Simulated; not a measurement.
Runs of the program on CuF2. All rows change the cell; the cell of one of them follows. Symmetry: C2/m, No. 12, monoclinic system. The conventional cell has a = 5.188 Å, b = 3.180 Å, c = 3.658 Å, α = 90.00°, β = 90.04°, γ = 90.00°. Around Cu (site symmetry 2/m) lie 6 F at 1.93 to 2.14 Å. F (site symmetry m) has 3 Cu at 1.93 to 2.14 Å as nearest neighbours. The cell comes from a database or a generator and needn't be the stable form of this composition.

```csv
level,spin,U,k mesh,gap on the mesh (eV),pressure (GPa),moment (μB),largest force (eV/Å)
LDA+U,"collinear, antiferromagnetic start",Cu d U = 3 eV,6 × 6 × 5,0.56,-4.7,0.00,1.87
LDA+U,"collinear, ferrimagnetic start",Cu d U = 7 eV,7 × 7 × 3,2.05,-4.7,0.00,1.88
PBEsol+U,"collinear, ferrimagnetic start",Cu d U = 2 eV,7 × 7 × 3,0.67,2.4,0.00,1.72
PBEsol+U,"collinear, antiferromagnetic start",Cu d U = 8 eV,4 × 6 × 5,2.59,2.5,0.00,1.78
LDA+U,"collinear, antiferromagnetic start",Cu d U = 7 eV,4 × 6 × 5,1.95,-4.7,0.00,(b)
PBEsol+U,"collinear, antiferromagnetic start",Cu d U = 2 eV,4 × 6 × 5,(c),2.4,0.00,1.75
PBEsol+U,"collinear, ferrimagnetic start",Cu d U = 8 eV,6 × 6 × 5,(a),2.5,0.00,1.78
```

Alike in all rows: task single point; potentials or basis built-in PAW; cell another cell of the same crystal, with 6 atoms; cutoff (eV) 420; smearing gaussian 0.05 eV.

**Question.** Estimate the missing entries.

**Answer.** (a) 2.46; (b) 1.91; (c) 0.59.

Caveats: the magnetic or orbital state may not be the lowest; odd divisions of the mesh miss points on the zone boundary, where band edges often lie, so the gap on the mesh can be too wide; the PAW data sets come from PBE, with cores solved anew for the run's functional, which leaves a small shift of forces and pressure; forces of over 1 eV/Å show positions far from the minimum, so gaps and moduli don't describe the material at rest.

A k mesh can miss the band edges.

Not every run made on this cell is shown here.

Wall times with 6 atoms in the input: PBEsol+U single point (4 runs), 6.5 to 41 s each; LDA+U single point (3 runs), 4.8 to 53 s each. They ran on 2 threads of various Arm Neoverse and Intel Xeon processors. Launch command: `dft run input.yaml --threads 2 --pin off --max-ram 5632MiB --backend cpu --events-out ev --progress --plain --runs-dir out`. Each time covers all that its run computed. The hosts were shared with other jobs. The program was a development build.
